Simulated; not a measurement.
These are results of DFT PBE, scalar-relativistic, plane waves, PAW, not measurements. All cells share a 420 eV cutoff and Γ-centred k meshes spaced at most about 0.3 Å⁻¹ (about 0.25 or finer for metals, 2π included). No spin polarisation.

Temperature and zero-point effects are left out.

Two relaxed structures of Nb2PdSe4:

A.

```
Nb Pd Se
1.0
    13.13260    0.00000    0.00000
     0.00000    3.52356    0.00000
     0.00000    0.00000    6.12360
Nb Pd Se
4 2 8
Direct
  0.25000 0.00000 0.02307
  0.25000 0.50000 0.49030
  0.75000 0.00000 0.97693
  0.75000 0.50000 0.50970
  0.50000 0.00000 0.00000
  0.00000 0.00000 0.00000
  0.11918 0.00000 0.34794
  0.38082 0.00000 0.34794
  0.37084 0.50000 0.83443
  0.12916 0.50000 0.83443
  0.61918 0.00000 0.65206
  0.88082 0.00000 0.65206
  0.62916 0.50000 0.16557
  0.87084 0.50000 0.16557
```

B.

```
Nb Pd Se
1.0
     6.14680    0.00000    0.00000
     0.00000    3.57485    0.00000
    -0.05511    0.00000    6.54727
Nb Pd Se
2 1 4
Direct
  0.00000 0.50000 0.50000
  0.50000 0.00000 0.50000
  0.50000 0.00000 0.00000
  0.16055 0.00000 0.75244
  0.67459 0.50000 0.75119
  0.32541 0.50000 0.24881
  0.83945 0.00000 0.24756
```

**Question.** Which is lower in energy, and by how much?

**Answer.** A is lower, by 82 meV/atom. A has space group Pmma (No. 51), 20.2 Å³/atom and no gap on its mesh; B has space group P2/m (No. 10), 20.6 Å³/atom and no gap. Counting Se atoms around Nb and Pd (those within 1.25 times the shortest such distance or 1.15 times the sum of covalent radii), A and B both have Nb 6, Pd 6. Both come from invented guesses.

Cells relaxed within their symmetry can be saddle points.
